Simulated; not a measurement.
# LaTe (CsCl type): equation of state

One table from this session's results is given with a row withheld; the runs are named, their logs left out.

Program: an electronic-structure code. Level of theory: DFT PBE, scalar-relativistic, plane waves, PAW. These are calculated values, not measurements.

3 further runs of the same task are left out: 3 that didn't finish.

### The structure to begin with

The structure is cubic, space group Pm-3m (No. 221). The conventional cell has a = 3.938 Å, b = 3.938 Å, c = 3.938 Å, α = 90.00°, β = 90.00°, γ = 90.00°. La (site symmetry m-3m) is surrounded by 8 Te at 3.41 Å. Te (site symmetry m-3m) has 8 La at 3.41 Å as nearest neighbours.

As a file:

```cif
data_structure
_symmetry_space_group_name_H-M 'P 1'
_symmetry_Int_Tables_number 1
_cell_length_a 3.9384
_cell_length_b 3.9384
_cell_length_c 3.9384
_cell_angle_alpha 90.000
_cell_angle_beta 90.000
_cell_angle_gamma 90.000
_cell_volume 61.09
loop_
_atom_site_label
_atom_site_type_symbol
_atom_site_fract_x
_atom_site_fract_y
_atom_site_fract_z
_atom_site_occupancy
La1 La 0.00000 0.00000 0.00000 1
Te1 Te 0.50000 0.50000 0.50000 1
```

This cell comes from an earlier session at PBE: 30.544 Å³/atom at -0.07 GPa, on a 10×10×10 mesh.

Volume factors to run: 0.980, 1.020, 0.960, 1.040, 1.070, 1.100, 0.945.

Set-up of the first run:

input.yaml reads:

```yaml
crystal:
  lattice:
    - [3.9119600278, 0.0, 0.0]
    - [0.0, 3.9119600278, 0.0]
    - [0.0, 0.0, 3.9119600278]
  atoms:
    - { symbol: La, position: [0.0, 0.0, 0.0] }
    - { symbol: Te, position: [0.5, 0.5, 0.5] }
basis:
  ecutwfc: 420
  ecutrho_ratio: 4
kpoints:
  mp_grid: { grid: [10, 10, 10] }
hamiltonian:
  xc: pbe
scf:
  occupations: { method: gaussian, width: 0.05 }
output:
  forces: true
  stress: true
  eigenvalues: true
```

Started as:

```
> dft run input.yaml --threads 2 --pin off --max-ram 2662MiB --backend cpu --events-out ev --progress --plain --runs-dir out
```

Among the steps run: Scaling the volume by 0.980; At 1.020 of the relaxed volume; At 0.960 of the relaxed volume; At 1.040 of the relaxed volume; Volume × 1.070; Scaling the volume by 1.100; Volume × 0.945.

One table of the session follows, with a row left open; its other results are not shown here.

It belongs to the step «Energy and pressure against volume». 

| volume (Å³/atom) | energy (meV/atom) | pressure (GPa) |
| --- | --- | --- |
| 28.864 | 17.72 | 3.62 |
| 29.322 | ? | ? |
| 29.933 | 2.03 | 1.15 |
| 30.544 | 0.00 | -0.07 |
| 31.155 | 2.37 | -1.16 |
| 31.766 | 8.70 | -2.14 |
| 32.682 | 24.74 | -3.43 |
| 33.598 | 47.57 | -4.52 |

Q: Estimate the row for volume (Å³/atom) = 29.322 from the others.

Worked estimate for «energy (meV/atom)». A straight line through the neighbours (28.864, 17.72) and (29.933, 2.03) gives 17.72 + (2.03 − 17.72) × (29.322 − 28.864) / (29.933 − 28.864) = 11.00; a parabola fitted to 3 rows on both sides gives 9.11.

As computed: energy (meV/atom): 8.97; pressure (GPa): 2.51. In «energy (meV/atom)» the line misses by +2.03 and the parabola by +0.14.

Time and hardware: 8 of the runs behind this (PBE single point; inputs of 2 atoms) took 1.6 to 9.5 s of wall time each (median 1.7 s), on 2 threads of Arm Neoverse V2. The hosts were shared, so the times are rough. The program was a development build.
